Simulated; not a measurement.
# Two states of KNiO2

```yaml
crystal:
  lattice:
    - [3.92049, -0.01693, 0.02736]
    - [-0.01693, 3.83395, 0.02643]
    - [0.05677, 0.05484, 7.66010]
  atoms:
    - { symbol: O, position: [0.73618, 0.25486, 0.00161] }
    - { symbol: O, position: [0.24914, 0.72153, 0.99265] }
    - { symbol: K, position: [0.21684, 0.26249, 0.65117] }
    - { symbol: K, position: [0.74804, 0.74524, 0.34316] }
    - { symbol: Ni, position: [0.24535, 0.22676, 0.07374] }
    - { symbol: Ni, position: [0.77776, 0.78170, 0.92756] }
    - { symbol: O, position: [0.22459, 0.24945, 0.33182] }
    - { symbol: O, position: [0.75203, 0.74035, 0.69330] }
```

Single point with PBE. Cutoff 420 eV, PAW datasets, 5×5×3 (shifted by 0.5, 0.5, 0 steps) k mesh, fermi-dirac filling (width 0.1 eV).

State A: Ni5 up, Ni6 up, O7 up, O8 up (collinear spin). State B: Ni5 down, Ni6 up, O7 down, O8 up (collinear spin).

Q: Compare the two self-consistent states.

A: State B is lower by 7.2 meV an atom at zero smearing; in free energy at this smearing B lies -6.4 meV an atom from A. So small a gap isn't resolved on this mesh where a state is a metal.

```tsv
state	free energy (meV/atom)	largest moment in a small sphere (μB)	net moment (μB/cell)	gap on mesh (eV)	pressure (GPa)	largest force (eV/Å)
A	6.4	1.38	4.76	metal	-0.3	2.10
B	0.0	1.30	0.20	metal	-0.7	2.07
```

Origin: a cell with some sites substituted, so it need not be a known compound. Caveats: semilocal functionals often miss the gap of such magnets; the k mesh is coarse if the cell is a metal; atoms or cell far from equilibrium.

Of two timed runs behind this (inputs of 8 atoms), the shorter took 93 s of wall time and the longer 2.5 min, on one thread (processor not recorded). The program was a development build.
